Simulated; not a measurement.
# ZrS (rocksalt): how the settings move a single-point run

Aim: see which settings change the result for ZrS (rocksalt), by how much, and at what cost.

Method: reference: DFT PBE, scalar-relativistic, plane waves, PAW.

## (1) The structure to begin with

It takes space group Fm-3m (No. 225, cubic). Conventional cell: a = 5.250 Å, b = 5.250 Å, c = 5.250 Å, α = 90.00°, β = 90.00°, γ = 90.00°. Around Zr (site symmetry m-3m) lie 6 S at 2.63 Å. S (site symmetry m-3m) is surrounded by 6 Zr at 2.63 Å.

As a file:

```xyz
2
Lattice="0.0000 2.6250 2.6250 2.6250 0.0000 2.6250 2.6250 2.6250 0.0000" Properties=species:S:1:pos:R:3 pbc="T T T"
Zr    2.6250    2.6250    2.6250
S     0.0000    0.0000    0.0000
```

## (2) Baseline

input.yaml reads:

```yaml
crystal:
  lattice:
    - [0.0, 2.6250004535, 2.6250004535]
    - [2.6250004535, 0.0, 2.6250004535]
    - [2.6250004535, 2.6250004535, 0.0]
  atoms:
    - { symbol: Zr, position: [0.5, 0.5, 0.5] }
    - { symbol: S, position: [0.0, 0.0, 0.0] }
basis:
  ecutwfc: 420
  ecutrho_ratio: 4
kpoints:
  mp_grid: { grid: [8, 8, 8] }
hamiltonian:
  xc: pbe
scf:
  occupations: { method: gaussian, width: 0.05 }
output:
  forces: true
  stress: true
  eigenvalues: true
```

On the command line:

```
dft run input.yaml --threads 4 --pin off --max-ram 8192MiB --backend cpu --events-out ev --progress --plain --runs-dir out
```

## (3) Changing settings: hubbard.sites [{species: Zr, l: d, u_eff: 5.0}], hubbard.double_counting fll

input.yaml, as its differences from that of step 2:

```diff
@@ -15,2 +15,3 @@
   xc: pbe
+  hubbard: { sites: [{ species: Zr, l: d, u_eff: 5.0 }], double_counting: fll }
 scf:
@@ -20,2 +21 @@
   stress: true
-  eigenvalues: true
```

## (4) Variant: xc rpbe, hubbard.sites [{species: Zr, l: d, u_eff: 3.0}], hubbard.double_counting amf

input.yaml, as its differences from that of step 2:

```diff
@@ -14,3 +14,4 @@
 hamiltonian:
-  xc: pbe
+  xc: rpbe
+  hubbard: { sites: [{ species: Zr, l: d, u_eff: 3.0 }], double_counting: amf }
 scf:
@@ -20,2 +21,5 @@
   stress: true
-  eigenvalues: true
+  write_density: true
+  write_potential: true
+  elf: true
+  volumetric_format: npy
```

## (5) Changed: occupations.method cold, occupations.width 0.3

input.yaml, as its differences from that of step 2:

```diff
@@ -16,3 +16,3 @@
 scf:
-  occupations: { method: gaussian, width: 0.05 }
+  occupations: { method: cold, width: 0.3 }
 output:
@@ -20,2 +20 @@
   stress: true
-  eigenvalues: true
```

Before running it: what results should come out? Wanted: for each run, ending; energy change; pressure; gap; force.

The runs gave:

```
                                                                                     run     ending                                                   energy change  pressure (GPa)  gap (eV)  force (eV/Å)  cycles    time
                                                                               reference  converged                                                               0            -1.8      0.00          0.00       6  0.55 s
         1: hubbard.sites [{species: Zr, l: d, u_eff: 5.0}], hubbard.double_counting fll  converged  +2.68 eV/atom (Hubbard term changed: no physical gain or loss)             4.4      0.00          0.00       8  0.85 s
2: xc rpbe, hubbard.sites [{species: Zr, l: d, u_eff: 3.0}], hubbard.double_counting amf  converged                                                  not comparable             1.4      0.00          0.00       7  0.99 s
                                       3: occupations.method cold, occupations.width 0.3  converged                                             +0.9 meV/atom (σ→0)            -1.6      0.00          0.00       5   0.5 s
```

Times don't compare one to one where runs were asked for different outputs or read a saved state (see the inputs); cycles may leave out searches for a lower state.

Residual by cycle in the longest SCF loop of each run; runs are numbered as in the table. The quantity is the density residual dr2, in eV.

```
cycle  reference    run 1    run 2   run 3
    1     1.4e-4   0.0684    0.326  2.2e-4
    2     1.3e-4   0.0244     0.05  1.9e-4
    3     7.0e-6   0.0249  0.00213  3.3e-5
    4     2.9e-6   1.8e-4   1.8e-4  5.2e-7
    5     5.1e-7   1.6e-5   4.5e-6  2.4e-8
    6     8.9e-8   1.6e-6   1.8e-7       -
    7          -   1.1e-7   4.4e-9       -
    8          -  3.2e-10        -       -
```

**Reading.** «occupations.method cold, occupations.width 0.3» moves the energy by +0.9 meV/atom. A changed U is a change of model: its shifts are not errors of convergence.

Run times: 4 timed runs behind this (inputs of 2 atoms) took 0.5 to 0.99 s of wall time each, on 4 threads of Arm Neoverse V1. Among them: PBE single point, 0.55 s. The hosts were shared with other jobs. The program was a development build.
